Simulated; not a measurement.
## (110) slabs of zincblende BN: levels below vacuum by thickness and ending

Calculated with an electronic-structure code (density functional theory, PAW, plane waves); no spin–orbit coupling unless a column names it. Both faces alike, 1×1 cell, over 10 Å of vacuum, atoms relaxed with PBEsol at the bulk lattice; levels by HSE06 on a 4×3×1 mesh. Either level can be a surface state, most often on bare faces.

```csv
ending,thickness as cut (Å),top filled level below vacuum (eV),lowest empty level below vacuum (eV),gap (eV),PBEsol gap (eV)
bare,8.9,7.52,3.63,3.89,2.40
bare,11.5,7.54,3.63,3.92,2.42
bare,19.1,7.58,3.63,3.95,2.46
```

The gap of these bare slabs barely depends on thickness, and the small change runs against quantum confinement: it widens from 3.89 to 3.95 eV as the slab thickens, whereas confined bulk-like band edges would draw together. It also lies far below the well-known wide gap of bulk zincblende BN. Both facts suggest that surface states bound the gap, at least on the empty side, where the level stays at 3.63 eV throughout.

The natural candidate for that level is the empty dangling orbital on boron. On this nonpolar face, the more electronegative nitrogen takes up the dangling-bond charge as a lone pair, leaving the boron orbital empty and the surface semiconducting without any passivating species. The slight deepening of the filled level may reflect a fading interaction between the two faces. PBEsol gives the same weak widening, so the thickness trend does not hinge on the hybrid functional. Without a passivated counterpart, the shift caused by the dangling bonds cannot be separated from that of the surface dipole.

Timing: 6 of the runs behind this (inputs of 2 to 20 atoms) needed 0.5 s to 2 min of wall time each (median 13 s), on 2 to 8 threads of AMD EPYC 7R13 or Arm Neoverse V2 (where recorded), plus one NVIDIA GB200 or H100 GPU for 4 of the runs. Of these: PBEsol single point (2 atoms), 0.5 s on 7 threads; HSE06 single point (3 runs, 2 to 20 atoms), 4.3 s to 2 min each on 2 to 8 threads, plus one NVIDIA GB200 or H100 GPU for 2 of the runs. This isn't a like-for-like benchmark. Some hosts were shared, and the program was a development build.
